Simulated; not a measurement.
System: Hf₂Ni₇, a cell derived from the structure in space group 12 by a strain and random displacements, 9 atoms in the cell.

These are results of a development build, PBE, plane waves, PAW datasets (generated hard set), not measurements.

Cutoff 700 eV; k-mesh 3×3×2 Γ-centred; Fermi–Dirac smearing of 0.15 eV; starting moments Ni3 2, Ni4 2, Ni5 2, Ni6 2, Ni7 2, Ni8 2, Ni9 2 μB; no spin–orbit coupling.

```yaml
crystal:
  lattice:
    - [4.45186, 0.04730, -0.07043]
    - [2.18435, -3.99570, -0.08007]
    - [1.75033, -0.04832, -5.82510]
  atoms:
    - { symbol: Hf, position: [0.93878, 0.88893, 0.69651] }
    - { symbol: Hf, position: [0.15375, 0.86904, 0.15550] }
    - { symbol: Ni, position: [0.53805, 0.39924, 0.40877] }
    - { symbol: Ni, position: [0.05991, 0.35947, 0.40749] }
    - { symbol: Ni, position: [0.26518, 0.21215, 0.75446] }
    - { symbol: Ni, position: [0.84182, 0.55709, 0.07019] }
    - { symbol: Ni, position: [0.51039, 0.18978, 0.06646] }
    - { symbol: Ni, position: [0.59606, 0.52568, 0.74117] }
    - { symbol: Ni, position: [0.53887, 0.88103, 0.41891] }
```
Lattice in Å, positions in fractions of it.

Q: Is the cell under compression or tension, and by how much?

A: The pressure is 29.02 GPa, so at these settings the cell is compressed and would expand.

Q: Which atom feels the largest force? Give all forces.

A: Ni8, 1.855 eV/Å.

| atom | Fx (eV/Å) | Fy (eV/Å) | Fz (eV/Å) | moment (μB) |
| --- | --- | --- | --- | --- |
| Hf1 | -0.307 | 0.809 | 0.527 | 0.00 |
| Hf2 | -0.284 | -0.225 | 0.826 | 0.00 |
| Ni3 | -0.598 | 1.340 | 0.280 | 0.00 |
| Ni4 | -0.567 | -1.030 | -0.312 | 0.00 |
| Ni5 | -0.698 | 0.024 | -0.684 | 0.00 |
| Ni6 | -0.045 | 0.536 | 0.716 | 0.00 |
| Ni7 | 0.739 | -0.632 | 0.093 | 0.00 |
| Ni8 | 0.482 | -0.821 | -1.592 | 0.00 |
| Ni9 | 1.277 | 0.001 | 0.145 | 0.00 |

The stress includes the program's correction for the finite plane-wave basis.

All starting moments vanished in the run, so it ended non-magnetic; a magnetic state may lie lower. The k-mesh is coarse, so these values belong to this mesh and can lie far from the converged ones.
